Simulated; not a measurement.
# (110) slab of zincblende MgSe, 18.9 Å thick as cut, bare faces

PAW, plane waves, no spin–orbit coupling unless named; atoms relaxed with PBEsol, the curve by HSE06. The curve holds the local part of the PAW potentials, so its shape inside matter depends on the files.

```cif
data_structure
_symmetry_space_group_name_H-M 'P 1'
_symmetry_Int_Tables_number 1
_cell_length_a 4.1980
_cell_length_b 5.9369
_cell_length_c 31.8912
_cell_angle_alpha 90.000
_cell_angle_beta 90.000
_cell_angle_gamma 90.000
_cell_volume 794.84
loop_
_atom_site_label
_atom_site_type_symbol
_atom_site_fract_x
_atom_site_fract_y
_atom_site_fract_z
_atom_site_occupancy
Mg1 Mg 0.00046 0.00927 0.73340 1
Mg2 Mg 0.99939 0.00901 0.46751 1
Mg3 Mg 0.99821 0.94213 0.21758 1
Mg4 Mg 0.00008 0.01025 0.59938 1
Mg5 Mg 0.99867 0.00879 0.33649 1
Mg6 Mg 0.50025 0.50876 0.66308 1
Mg7 Mg 0.49904 0.51018 0.40022 1
Mg8 Mg 0.50065 0.44224 0.78200 1
Mg9 Mg 0.49972 0.50921 0.53211 1
Mg10 Mg 0.49827 0.50927 0.26615 1
Se1 Se 0.00024 0.25651 0.66567 1
Se2 Se 0.99898 0.26000 0.40178 1
Se3 Se 0.00063 0.23823 0.80074 1
Se4 Se 0.99974 0.25928 0.53322 1
Se5 Se 0.99836 0.25954 0.27051 1
Se6 Se 0.50005 0.76012 0.59781 1
Se7 Se 0.49866 0.75644 0.33390 1
Se8 Se 0.50046 0.75962 0.72907 1
Se9 Se 0.49939 0.75917 0.46635 1
Se10 Se 0.49821 0.73823 0.19882 1
```

Planar mean of the electrostatic potential energy along the normal, from the vacuum level:

```csv
z (Å),v (eV)
0.00,0.00
0.30,0.00
0.74,0.00
1.03,0.00
1.33,0.00
1.62,0.00
2.07,0.00
2.36,0.00
2.66,0.00
3.10,0.00
3.40,0.00
3.69,-0.01
3.99,-0.03
4.43,-0.09
4.72,-0.22
5.02,-0.53
5.46,-1.99
5.76,-3.74
6.05,-4.94
6.35,-6.26
6.79,-8.78
7.09,-8.13
7.38,-5.83
7.83,-6.00
8.12,-8.30
8.42,-9.75
8.71,-9.09
9.15,-6.00
9.45,-4.31
9.74,-3.98
10.19,-6.61
10.48,-8.70
10.78,-9.45
11.07,-8.03
11.52,-4.55
11.81,-3.99
12.11,-5.60
12.55,-8.94
12.85,-9.46
13.14,-7.89
13.44,-5.73
13.88,-3.90
14.17,-5.26
14.47,-7.39
14.91,-9.52
15.21,-8.40
15.50,-6.11
15.95,-3.91
16.24,-5.10
16.54,-7.39
16.83,-9.26
17.27,-8.38
17.57,-6.19
17.86,-4.32
18.31,-4.87
18.60,-6.88
18.90,-8.94
19.19,-9.46
19.64,-6.68
19.93,-4.51
20.23,-4.01
20.67,-6.95
20.97,-9.05
21.26,-9.32
21.56,-7.60
22.00,-4.62
22.29,-3.84
22.59,-5.20
23.03,-8.21
23.33,-9.73
23.62,-9.17
23.92,-7.02
24.36,-5.25
24.66,-7.05
24.95,-8.85
25.39,-7.11
25.69,-5.47
25.99,-4.34
26.28,-2.83
26.72,-0.78
27.02,-0.33
27.31,-0.14
27.76,-0.04
28.05,-0.02
28.35,-0.01
28.64,0.00
29.09,0.00
29.38,0.00
29.68,0.00
30.12,0.00
30.41,0.00
30.71,0.00
31.01,0.00
31.45,0.00
31.74,0.00
```

How far below the vacuum level do the top filled and the lowest empty level lie, by each functional?

PBEsol: 6.29 and 3.67 eV (gap 2.62 eV, a 6×4×1 mesh); HSE06: 6.93 and 3.24 eV (gap 3.69 eV, a 4×3×1 mesh). Either level can be a surface state and not a band edge of the crystal.

Wall times: PBEsol single point (2 atoms), 1.3 s on 7 threads; PBEsol relaxation (20 atoms), 12 s on one NVIDIA GB300 GPU, with 8 threads; HSE06 single point (2 runs, 2 to 20 atoms), 31 s to 4.2 min each on 7 to 8 threads, plus one NVIDIA GB300 GPU for one of the runs. They ran on 7 to 8 threads of Arm Neoverse V2, plus one NVIDIA GB300 GPU for 2 of the runs. Each time covers all that its run computed. The hosts were shared, and the program was a development build.
